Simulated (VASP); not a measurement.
VASP 6.6.1 run: Be2C

INCAR

```
SIGMA = 0.005
LCHARG = .FALSE.
NSW = 0
MAGMOM = -3 3 3
IBRION = -1
LASPH = .TRUE.
NBANDS = 28
ISIF = 2
ENCUT = 520
ISPIN = 2
ISMEAR = 0
GGA = PE
LWAVE = .FALSE.
EDIFF = 1E-7
PREC = Accurate
LREAL = .FALSE.
NELM = 120
```

KPOINTS

```
KPOINTS created by Atomic Simulation Environment
0
Gamma
10 10 10
0 0 0
```

POSCAR

```
C  Be
 1.0000000000000000
     0.0000000000000000    2.1604856385000000    2.1496832103000001
     2.1604856385000000    0.0000000000000000    2.1496832103000001
     2.1604856385000000    2.1604856385000000    0.0000000000000000
 C   Be
   1   2
Cartesian
  0.0000000000000000  0.0000000000000000  0.0000000000000000
  1.0802428192500000  1.0802428192500000  1.0748416051500000
  3.2407284577500004  3.2407284577500004  3.2245248154500001
```

The recommended PBE PAW datasets give the neutral cell 8 valence electrons.

Command

```
mpirun -np 1 vasp_std
```

**Question.** Predict the outcome of this run.

**Answer.** It converged. Results: pressure 2.5 GPa; magnetic moment of the cell 0.00 μB.

OSZICAR

```
N       E                     dE             d eps       ncg     rms          rms(c)
DAV:   1     0.153135441670E+02    0.15314E+02   -0.31652E+03 11424   0.246E+02
DAV:   2    -0.136330994576E+02   -0.28947E+02   -0.27543E+02 13864   0.776E+01
DAV:   3    -0.142248369687E+02   -0.59174E+00   -0.58828E+00 14356   0.856E+00
DAV:   4    -0.142258321602E+02   -0.99519E-03   -0.99510E-03 13452   0.394E-01
DAV:   5    -0.142258340597E+02   -0.18994E-05   -0.18994E-05 13848   0.181E-02    0.109E+01
DAV:   6    -0.172941812825E+02   -0.30683E+01   -0.12419E+01 13316   0.678E+00    0.393E+00
DAV:   7    -0.174263626268E+02   -0.13218E+00   -0.21241E-01 13460   0.187E+00    0.203E+00
DAV:   8    -0.174545741061E+02   -0.28211E-01   -0.22117E-02 13268   0.804E-01    0.947E-01
DAV:   9    -0.174544527784E+02    0.12133E-03   -0.74587E-03 12648   0.473E-01    0.349E-01
DAV:  10    -0.174532328789E+02    0.12199E-02   -0.11684E-03 12620   0.209E-01    0.104E-01
DAV:  11    -0.174532414327E+02   -0.85538E-05   -0.44594E-05 13572   0.300E-02    0.541E-02
DAV:  12    -0.174532474370E+02   -0.60043E-05   -0.15447E-05 12752   0.162E-02    0.148E-02
DAV:  13    -0.174532489130E+02   -0.14760E-05   -0.24965E-06 13572   0.413E-03    0.191E-03
DAV:  14    -0.174532488785E+02    0.34474E-07   -0.21493E-07 13224   0.180E-03
   1 F= -.17453249E+02 E0= -.17453249E+02  d E =-.166073E-80  mag=     0.0001
```

Standard output (part)

```
POSCAR found type information on POSCAR C Be
 POSCAR found :  2 types and       3 ions
 LDA part: xc-table for (Slater+PW92), standard interpolation
 POSCAR, INCAR and KPOINTS ok, starting setup
 WAVECAR not read
 entering main loop
```

On sound settings PBE gives a gap of 1.09 eV on its mesh and a pressure of 2.5 GPa for the intended cell.

Run time: the VASP run behind this (3 atoms in its input) took 49 s on one MPI rank of Intel Xeon Platinum 8488C. The host was shared with other jobs.
